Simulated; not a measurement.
Y2Sc4O9 on the sites of the B-type structure (relaxed group C2/m), relaxed with r2SCAN. The symmetry is C2/m (No. 12, monoclinic); conventional cell a = 13.666 Å, b = 3.278 Å, c = 8.176 Å, β = 101.6°, 11.96 Å³ an atom. Around Y lie 7 O at 2.21–2.43 Å; around Sc lie 6 O at 2.07–2.27 Å; around Sc lie 7 O at 2.09–2.63 Å; around O lie 3 Sc at 2.07–2.30 Å and 2 Y at 2.38 Å; around O lie 4 Sc at 2.08–2.13 Å; around O lie 1 Sc at 2.09 Å and 3 Y at 2.21–2.43 Å; around O lie 2 Sc at 2.07 Å and 2 Y at 2.26–2.37 Å; around O lie 6 Sc at 2.27–2.63 Å.

```cif
data_structure
_symmetry_space_group_name_H-M 'C2/m'
_symmetry_Int_Tables_number 12
_cell_length_a 13.6662
_cell_length_b 3.2782
_cell_length_c 8.1756
_cell_angle_alpha 90.000
_cell_angle_beta 101.611
_cell_angle_gamma 90.000
_cell_volume 358.78
loop_
_atom_site_label
_atom_site_type_symbol
_atom_site_symmetry_multiplicity
_atom_site_Wyckoff_symbol
_atom_site_fract_x
_atom_site_fract_y
_atom_site_fract_z
_atom_site_occupancy
Y1 Y 4 i 0.63414 0.00000 0.48351 1
Sc1 Sc 4 i 0.52998 0.50000 0.82365 1
Sc2 Sc 4 i 0.69218 0.00000 0.13084 1
O1 O 4 i 0.62287 0.50000 0.26864 1
O2 O 4 i 0.82584 0.00000 0.03369 1
O3 O 4 i 0.78436 0.00000 0.36747 1
O4 O 4 i 0.96743 0.50000 0.32992 1
O5 O 2 b 0.00000 0.50000 0.00000 1
```

The questions ask for values computed with a PAW code on this geometry. All values are calculated for a non-magnetic cell, which may be hypothetical.

Question: Is there a gap with r2SCAN, and of what kind?

Answer: r2SCAN gives an indirect gap of 4.00 eV, from Γ to Y₂; the least direct gap is 4.20 eV at Γ.

Question: What does PBE+SOC give for the gap (8×8×4 mesh)?

Answer: PBE+SOC gives an indirect gap of 3.50 eV, from Γ to Y₂; the least direct gap is 3.70 eV at Γ. Spin-orbit coupling itself accounts for 0.00 eV. The gap differs by -0.50 eV from r2SCAN's.

Question: What does PBE0 give for the gap (4×4×2 mesh)?

Answer: The PBE0 gap is indirect, 5.89 eV (Γ to Y₂), below the direct gap of 6.14 eV at Γ. The gap differs by +1.89 eV from r2SCAN's.

Question: Order these levels by the gap that they give, smallest first.
A. PBE0
B. HSE06
C. PBE
D. r2SCAN

Answer: C (3.50 eV), D (4.00 eV), B (5.13 eV), A (5.89 eV).

Question: How strongly does the crystal screen a field with clamped ions (r2SCAN)?

Answer: The clamped-ion dielectric constant comes out as a tensor with principal values 4.23, 4.46, 4.51. Born charges, averaged over directions: Y +3.77, Sc +3.72 to +3.85, O -2.54 to -2.50 e. The program notes that the ground state's band table doesn't vouch for all the bands that the response reads.

Only the levels marked +SOC include spin-orbit coupling.

The meshes of the hybrids are coarse, so their gaps aren't converged to the digits shown.

Cost: 8 timed runs behind this (inputs of 15 atoms) took 6.2 s to 2.6 min of wall time each (median 39 s), on one NVIDIA H100 GPU, with 2 threads of AMD EPYC 7R13 (Zen 3). Of these: PBE band structure, 6.2 s; r2SCAN single point, 6.5 s; r2SCAN relaxation, 30 s; PBE relaxation, 48 s; PBE0 single point, 75 s; HSE06 single point, 79 s. Each time covers all that its run computed. The hosts were shared, so the times are rough. The program was a development build.
